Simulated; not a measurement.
Computed with an electronic-structure code, DFT PBE, scalar-relativistic, plane waves, PAW. All cells share a 420 eV cutoff and Γ-centred k meshes spaced at most about 0.3 Å⁻¹ (about 0.25 or finer for metals, 2π included). Collinear spin in cells that started with moments and kept them past the coarse steps, no spin elsewhere.

Temperature and zero-point effects are left out. All come from trial cells, and lower structures may exist.

**Question.** These unrelaxed guesses for Mg₃NiSe₄ are each relaxed within their symmetry. Order them by the energy at which they end, lowest first.
A.

```
Mg Ni Se
1.0
     4.09554    0.00000    0.00000
    -2.04777    3.54685    0.00000
     0.00000    0.00000   11.98293
Mg Ni Se
3 1 4
Direct
  0.00000 0.00000 0.50000
  0.00000 0.00000 0.25000
  0.00000 0.00000 0.75000
  0.00000 0.00000 0.00000
  0.33333 0.66667 0.12500
  0.33333 0.66667 0.62500
  0.66667 0.33333 0.37500
  0.66667 0.33333 0.87500
```

B.

```
Mg Ni Se
1.0
     3.94812    0.00000    0.00000
     0.00000    3.94812    0.00000
     0.00000    0.00000   11.16698
Mg Ni Se
3 1 4
Direct
  0.50000 0.50000 0.25000
  0.00000 0.00000 0.50000
  0.50000 0.50000 0.75000
  0.00000 0.00000 0.00000
  0.50000 0.00000 0.37500
  0.00000 0.50000 0.62500
  0.50000 0.00000 0.87500
  0.00000 0.50000 0.12500
```

C.

```
Mg Ni Se
1.0
     3.94812    0.00000    0.00000
     0.00000    3.94812    0.00000
     0.00000    0.00000   11.16698
Mg Ni Se
3 1 4
Cartesian
  0.0000 0.0000 8.3752
  1.9741 1.9741 0.0000
  0.0000 0.0000 2.7917
  1.9741 1.9741 5.5835
  0.0000 0.0000 0.0000
  1.9741 1.9741 2.7917
  0.0000 0.0000 5.5835
  1.9741 1.9741 8.3752
```

**Answer.** B (ends in P-4m2, 0 meV/atom), A (ends in P-3m1, 11 meV/atom), C (ends in P4/mmm, 27 meV/atom).

The k mesh leaves some 4 meV/atom of noise in the energy of each metallic cell. No Hubbard U is applied to the 3d shell of Ni. Another magnetic order may lie lower. Trial moments died out on the coarse mesh in P-4m2; another magnetic start might hold. Cells relaxed within their symmetry can be saddle points. Some types were kept out of the candidates beforehand, so the set may lack a known form.

Wall times with 8 atoms in the input, where recorded: PBE single point, 73 s; PBE cell relaxation (3 runs), 10 to 21 min each. They ran on one thread of Intel Xeon at 2.5 GHz (Skylake/Cascade Lake). Launch command: `dft run input.yaml --threads 1 --pin off --max-ram 2560MiB --backend cpu --events-out ev --progress --plain --runs-dir out`. This isn't a like-for-like benchmark. The hosts were shared with other jobs. The program was a development build.
